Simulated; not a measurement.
Theory: DFT PBE, scalar-relativistic, plane waves, PAW. All cells share a 420 eV cutoff and Γ-centred k meshes spaced at most about 0.3 Å⁻¹ (about 0.25 or finer for metals, 2π included). No spin polarisation.

Each guess is relaxed in cell and atoms at zero pressure, on a coarse mesh first where it starts far from rest and then on a converged one. The steps can't lower the symmetry of the start, but it can rise. Energies are static (0 K, no zero-point motion).

Two unrelaxed guesses for AlGa2Sb3:

A.

```cif
data_structure
_symmetry_space_group_name_H-M 'P6/mmm'
_symmetry_Int_Tables_number 191
_cell_length_a 6.1297
_cell_length_b 6.1297
_cell_length_c 4.3447
_cell_angle_alpha 90.000
_cell_angle_beta 90.000
_cell_angle_gamma 120.000
_cell_volume 141.37
loop_
_atom_site_label
_atom_site_type_symbol
_atom_site_symmetry_multiplicity
_atom_site_Wyckoff_symbol
_atom_site_fract_x
_atom_site_fract_y
_atom_site_fract_z
_atom_site_occupancy
Al1 Al 1 a 0.00000 0.00000 0.00000 1
Ga1 Ga 2 c 0.33333 0.66667 0.00000 1
Sb1 Sb 3 g 0.50000 0.00000 0.50000 1
```

B.

```cif
data_structure
_symmetry_space_group_name_H-M 'I-4m2'
_symmetry_Int_Tables_number 119
_cell_length_a 4.0699
_cell_length_b 4.0699
_cell_length_c 17.2670
_cell_angle_alpha 90.000
_cell_angle_beta 90.000
_cell_angle_gamma 90.000
_cell_volume 286.01
loop_
_atom_site_label
_atom_site_type_symbol
_atom_site_symmetry_multiplicity
_atom_site_Wyckoff_symbol
_atom_site_fract_x
_atom_site_fract_y
_atom_site_fract_z
_atom_site_occupancy
Al1 Al 2 d 0.50000 0.00000 0.25000 1
Ga1 Ga 4 f 0.00000 0.50000 0.08333 1
Sb1 Sb 4 e 0.50000 0.50000 0.33333 1
Sb2 Sb 2 b 0.50000 0.50000 0.00000 1
```

Question: Do they relax into the same structure? If not, which is lower?

Answer: No. B ends lower, by 0.52 eV/atom. A: P6/mmm at 23.6 Å³/atom → P6/mmm at 28.2 Å³/atom; B: I-4m2 at 23.8 Å³/atom → I-4m2 at 30.0 Å³/atom. Counting Sb atoms around Al and Ga (those within 1.25 times the shortest such distance or 1.15 times the sum of covalent radii, 1.27 where that leaves under three; the shortest distance is added where it exceeds 1.18 times the sum of covalent radii), the end of A has Al 12 from 4.0 Å, Ga 6 from 3.1 Å and the end of B has Al 4, Ga 4. End of A. Conventional cell: a = 6.244 Å, c = 5.003 Å. Al has 6 Ga at 3.61 Å and 12 Sb at 4.00 Å (long against the sum of covalent radii); Ga has 6 Sb at 3.08 Å, 3 Ga at 3.61 Å and 3 Al at 3.61 Å; around Sb lie 4 Ga at 3.08 Å, 4 Sb at 3.12 Å and 4 Al at 4.00 Å. End of B. Conventional cell: a = 4.397 Å, c = 18.648 Å. Around Al lie 4 Sb at 2.69 Å; Ga has 4 Sb at 2.69 Å; Sb on a site of symmetry -4m2 has 4 Ga at 2.69 Å; 1 more site not described.

Ends held by symmetry can be saddle points. Neither end is the lowest form computed: that has Al and Ga ordered on zinc blende sites, space group P3m1 (No. 156) and lies 1 meV/atom below the better end. These runs have no spin–orbit coupling, which can matter for Sb. Some candidate types were left out of the draw beforehand, so a known form may be missing.
